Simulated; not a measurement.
A free-standing layer: SnCl₂ (1H layer)

A guessed layer is relaxed in its plane on PAW files, symmetry kept. The start:

```
Sn Cl
1.0
     3.13300    0.00000    0.00000
    -1.56650    2.71326    0.00000
     0.00000    0.00000   22.00000
Sn Cl
1 2
Direct
  0.00000 0.00000 0.50000
  0.33333 0.66667 0.57011
  0.33333 0.66667 0.42989
```

All numbers are r²SCAN results (scalar-relativistic) from the program, with a Γ-centred 12×12×1 k mesh, Fermi–Dirac smearing of 0.02 eV, no spin polarisation. Methods: LAPW: all electrons, basis error target 1 meV/atom; PAW: frozen-core files, cutoff 500 eV.

The relaxation takes a 15×15×1 mesh and no images along the normal. Single points take 16 Å of vacuum and a dipole correction. Whether the layer is stable against distortions or other structures wasn't tested.

Spin–orbit coupling is left out, which matters for the heavy atoms. The PAW files were made under PBE.

Q: What geometry does it relax to?

A: a = 4.034 Å, 3.401 Å between the outer atoms, shortest distance 2.884 Å. LAPW, relaxing on from there, ends at a = 4.034 Å. The cell:
```
CELL_PARAMETERS angstrom
4.03374 0.00000 0.00000
-2.01687 3.49332 0.00000
0.00000 0.00000 19.40090
ATOMIC_POSITIONS crystal
Sn 0.00000 0.00000 0.50000
Cl 0.33333 0.66667 0.58765
Cl 0.33333 0.66667 0.41235
```

Q: What are its gap and its levels against the vacuum?

A: LAPW: gap 2.96 eV, valence top 7.39 eV below the vacuum level. PAW: gap 2.96 eV, valence top 7.39 eV below the vacuum level.

Q: How does its energy compare with the elements (Cl Cl2 gas, Sn alpha-Sn)?

A: It lies at -0.949 eV/atom by LAPW and -0.951 eV/atom by PAW.

Q: Both vectors of the plane are scaled by 0.97, heights and fractions held. What does LAPW give?

A: The energy rises by 14.6 meV/atom, the mean stress in the plane is 1.7 N/m (positive in compression), and the sheet is: gap 2.77 eV, valence top 7.15 eV below the vacuum level. Read as harmonic, ΔE/(A·ε²) = C11 + C12 ≈ 55 N/m with the atoms clamped, a rough figure, since a strain of this size isn't harmonic.

Q: A field of 0.5 V/Å is applied along the normal, atoms held. What follows?

A: LAPW finds an induced dipole of 0.1762 e·Å a cell (PAW 0.1761), that is 4.53 Å for 4πα over the area, against 3.40 Å between the outer atoms; the gap is 2.96 eV (PAW 2.96 eV).

Q: Both vectors of the plane are scaled by 1.03, heights and fractions held. What does LAPW give?

A: The energy rises by 12.0 meV/atom, the mean stress in the plane is -1.3 N/m (positive in compression), and the sheet is: gap 3.10 eV, valence top 7.60 eV below the vacuum level. Read as harmonic, ΔE/(A·ε²) = C11 + C12 ≈ 46 N/m with the atoms clamped, a rough figure, since a strain of this size isn't harmonic.

Timing: 10 timed runs behind this (inputs of 3 atoms) needed 52 s to 9.7 min of wall time each (median 85 s), on 2 threads of Intel Xeon at 2.5 GHz (Skylake/Cascade Lake). Launch command: `dft run input.yaml --threads 2 --pin off --max-ram 4096MiB --backend cpu --events-out ev --progress --plain --runs-dir out`. The hosts were shared with other jobs. The program was a development build.
